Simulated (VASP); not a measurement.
## AlAs (strained zincblende): a PBE single-point calculation in VASP

INCAR

```
LWAVE = .FALSE.
GGA = PE
NELM = 120
SIGMA = 0.02
LASPH = .TRUE.
EDIFF = 1E-7
NBANDS = 11
LCHARG = .FALSE.
PREC = Accurate
ISMEAR = -1
ENCUT = 520
NSW = 0
ISIF = 2
IBRION = -1
LREAL = .FALSE.
```

KPOINTS

```
KPOINTS created by Atomic Simulation Environment
0
Gamma
8 8 8
0 0 0
```

KPOINTS_OPT

```
special points
6
Reciprocal
0.0000000000 0.0000000000 0.0000000000 1
-0.5000000000 -0.5000000000 0.0000000000 1
-0.3750000000 -0.3750000000 0.2500000000 1
-0.3750000000 0.0000000000 0.3750000000 1
0.0000000000 0.0000000000 0.5000000000 1
-0.5000000000 -0.2500000000 0.2500000000 1
```

POSCAR

```
Al As
 1.0000000000000000
     0.0000000000000000    2.8389246376999999    2.8105353913000002
     2.8389246376999999    0.0000000000000000    2.8105353913000002
     2.8389246376999999    2.8389246376999999    0.0000000000000000
 Al  As
   1   1
Cartesian
  0.0000000000000000  0.0000000000000000  0.0000000000000000
  1.4194623188499997  1.4194623188499997  1.4052676956500001
```

VASP ran with the recommended PBE PAW datasets (8 valence electrons in the cell).

Command

```
mpirun -np 1 vasp_std
```

From OUTCAR

```
k-points           NKPTS =     59   k-points in BZ     NKDIM =     59   number of bands    NBANDS=     11

   NELECT =       8.0000    total number of electrons

   dimension x,y,z NGX =    30 NGY =   30 NGZ =   30
   dimension x,y,z NGXF=    60 NGYF=   60 NGZF=   60

  energy-cutoff  :      520.00
  volume of cell :       45.30
      direct lattice vectors                 reciprocal lattice vectors
     0.000000000  2.838924638  2.810535391    -0.176123027  0.176123027  0.177902047
     2.838924638  0.000000000  2.810535391     0.176123027 -0.176123027  0.177902047
     2.838924638  2.838924638  0.000000000     0.176123027  0.176123027 -0.177902047

 k-points in reciprocal lattice and weights: KPOINTS created by Atomic Simulation Env
   0.00000000  0.00000000  0.00000000       0.002
   0.12500000  0.00000000  0.00000000       0.016
   0.25000000  0.00000000  0.00000000       0.016
   0.37500000 -0.00000000  0.00000000       0.016
   0.50000000  0.00000000  0.00000000       0.008
   0.12500000  0.12500000  0.00000000       0.004
   0.25000000  0.12500000  0.00000000       0.016
   0.37500000  0.12500000  0.00000000       0.016
   ...

 E-fermi :   4.3517

 k-point     1 :       0.0000    0.0000    0.0000
  band No.  band energies     occupation
      1      -7.9722      2.00000
      2       3.8822      2.00000
      3       3.8822      2.00000
      4       3.9308      2.00000
      5       5.9669      0.00000
      6       8.1770      0.00000
      7       8.1930      0.00000
      8       8.1930      0.00000
      9      12.7746      0.00000
     10      12.8205      0.00000
     11      13.0013      0.00000

 k-point     2 :       0.1250    0.0000    0.0000
  band No.  band energies     occupation
      1      -7.8190      2.00000
      2       2.4723      2.00000
      3       3.7162      2.00000
      4       3.7580      2.00000
      5       6.7059      0.00000
      6       8.4623      0.00000
      7       8.4728      0.00000
      8       8.6039      0.00000
      9      12.2404      0.00000
     10      12.3748      0.00000
     11      13.4952      0.00000

 k-point     3 :       0.2500    0.0000    0.0000
  band No.  band energies     occupation
      1      -7.3937      2.00000
      2       0.5111      2.00000
      3       3.3888      2.00000
      4       3.4486      2.00000
      5       6.5199      0.00000
      6       8.7928      0.00000
      7       8.8298      0.00000
      8      10.3603      0.00000
      9      12.1873      0.00000
     10      12.2240      0.00000
     11      13.3042      0.00000

 k-point     4 :       0.3750   -0.0000    0.0000
  band No.  band energies     occupation
      1      -6.8431      2.00000
      2      -1.0406      2.00000
      3       3.1271      2.00000
      4       3.2020      2.00000
      5       6.1736      0.00000
      6       8.6588      0.00000
      7       8.7350      0.00000
      8      11.6182      0.00000
      9      13.4610      0.00000
     10      13.5321      0.00000
     11      13.6710      0.00000

 k-point     5 :       0.5000    0.0000    0.0000
  band No.  band energies     occupation
      1      -6.5486      2.00000
      2      -1.6782      2.00000
      3       3.0319      2.00000
      4       3.1124      2.00000
      5       6.0434      0.00000
      6       8.5386      0.00000
      7       8.6222      0.00000
      8      11.6518      0.00000
      9      15.0846      0.00000
     10      15.4340      0.00000
     11      15.5104      0.00000

 k-point     6 :       0.1250    0.1250    0.0000
  band No.  band energies     occupation
      1      -7.7651      2.00000
      2       2.5461      2.00000
      3       3.3758      2.00000
      4       3.3758      2.00000
      5       7.3803      0.00000
      6       7.5290      0.00000
      7       9.0043      0.00000
      8       9.0043      0.00000
      9      11.3828      0.00000
     10      13.0985      0.00000
     11      13.8949      0.00000

 k-point     7 :       0.2500    0.1250    0.0000
  band No.  band energies     occupation
      1      -7.4261      2.00000
      2       1.0251      2.00000
      3       2.9831      2.00000
      4       3.0565      2.00000
      5       7.2258      0.00000
      6       8.0415      0.00000
      7       9.5792      0.00000
      8       9.6011      0.00000
      9      11.5115      0.00000
     10      13.1885      0.00000
     11      14.5588      0.00000

 k-point     8 :       0.3750    0.1250    0.0000
  band No.  band energies     occupation
      1      -6.9023      2.00000
      2      -0.5588      2.00000
      3       2.6051      2.00000
      4       2.7537      2.00000
      5       6.9358      0.00000
      6       8.4971      0.00000
      7       9.5298      0.00000
      8      10.0795      0.00000
      9      13.0752      0.00000
     10      14.2640      0.00000
     11      14.4081      0.00000

 k-point     9 :       0.5000    0.1250    0.0000
  band No.  band energies     occupation
      1      -6.4848      2.00000
      2      -1.4932      2.00000
      3       2.2356      2.00000
      4       2.7600      2.00000
      5       6.7926      0.00000
      6       8.4225      0.00000
      7       9.1853      0.00000
      8      11.6771      0.00000
      9      13.3538      0.00000
     10      15.3609      0.00000
     11      15.6000      0.00000

 k-point    10 :      -0.3750    0.1250    0.0000
  band No.  band energies     occupation
      1      -6.5919      2.00000
      2      -1.2745      2.00000
      3       2.0948      2.00000
      4       2.9924      2.00000
      5       6.9014      0.00000
      6       8.5495      0.00000
      7       9.0031      0.00000
      8      11.8909      0.00000
      9      13.0591      0.00000
     10      13.8117      0.00000
     11      15.3224      0.00000

 k-point    11 :      -0.2500    0.1250    0.0000
  band No.  band energies     occupation
      1      -7.0976      2.00000
      2      -0.0634      2.00000
      3       2.2626      2.00000
      4       3.3707      2.00000
      5       7.2131      0.00000
      6       8.8257      0.00000
      7       8.9277      0.00000
      8      10.3857      0.00000
      9      11.4983      0.00000
     10      13.7083      0.00000
     11      14.8553      0.00000

 k-point    12 :      -0.1250    0.1250    0.0000
  band No.  band energies     occupation
      1      -7.5758      2.00000
      2       1.4542      2.00000
      3       2.8689      2.00000
      4       3.7061      2.00000
      5       7.3444      0.00000
      6       8.3862      0.00000
      7       8.5833      0.00000
      8       9.6311      0.00000
      9      11.3357      0.00000
     10      12.5870      0.00000
     11      14.5600      0.00000

 k-point    13 :       0.2500    0.2500    0.0000
  band No.  band energies     occupation
      1      -7.1850      2.00000
      2       0.7180      2.00000
      3       2.5198      2.00000
      4       2.5198      2.00000
      5       6.4480      0.00000
      6       7.6738      0.00000
      7      10.7391      0.00000
      8      10.7391      0.00000
      9      11.4202      0.00000
     10      13.9311      0.00000
     11      16.2148      0.00000

 k-point    14 :       0.3750    0.2500    0.0000
  band No.  band energies     occupation
      1      -6.7408      2.00000
      2      -0.3129      2.00000
      3       1.9231      2.00000
      4       2.2432      2.00000
      5       6.3819      0.00000
      6       7.6294      0.00000
      7      10.5788      0.00000
      8      11.1599      0.00000
      9      13.5835      0.00000
     10      14.9024      0.00000
     11      16.3327      0.00000

 k-point    15 :       0.5000    0.2500    0.0000
  band No.  band energies     occupation
      1      -6.3075      2.00000
      2      -1.1421      2.00000
      3       1.1834      2.00000
      4       2.2377      2.00000
      5       6.4184      0.00000
      6       9.0080      0.00000
      7      10.3009      0.00000
      8      10.8077      0.00000
      9      14.2807      0.00000
     10      15.3590      0.00000
     11      16.8781      0.00000

 k-point    16 :      -0.3750    0.2500    0.0000
  band No.  band energies     occupation
      1      -6.2525      2.00000
      2      -1.2191      2.00000
      3       0.7793      2.00000
      4       2.5019      2.00000
      5       6.7012      0.00000
      6       9.8096      0.00000
      7      10.3856      0.00000
      8      11.3845      0.00000
      9      12.4905      0.00000
     10      12.9827      0.00000
     11      16.6384      0.00000

 ...

  Total        0.7557607      0.7557607      0.9053687      0.0000000      0.0000000      0.0000000
  in kB       26.7281010     26.7281010     32.0191098      0.0000000      0.0000000      0.0000000
  external PRESSURE =      28.4917706 kB  Pullay stress =       0.0000000 kB

 POSITION                                       TOTAL-FORCE (eV/Angst)
 -----------------------------------------------------------------------------------
      0.00000      0.00000      0.00000        -0.000000     -0.000000     -0.000000
      1.41946      1.41946      1.40527         0.000000      0.000000      0.000000
 -----------------------------------------------------------------------------------
    total drift:                               -0.000000     -0.000000     -0.000000

  FREE ENERGIE OF THE ION-ELECTRON SYSTEM (eV)
  ---------------------------------------------------
  free  energy   TOTEN  =        -9.3720782452 eV

  energy  without entropy=       -9.3720782452  energy(sigma->0) =       -9.37207825
```

- gap between bands v and c: 1.37 eV
- least direct gap: 2.04 eV
- pressure: 2.8 GPa

Band v is the last that the valence electrons fill when counted band by band, and c is the next.

The run took about 23 s on one core of a shared host (Intel Xeon Platinum 8488C) and held 0.18 GiB at most.
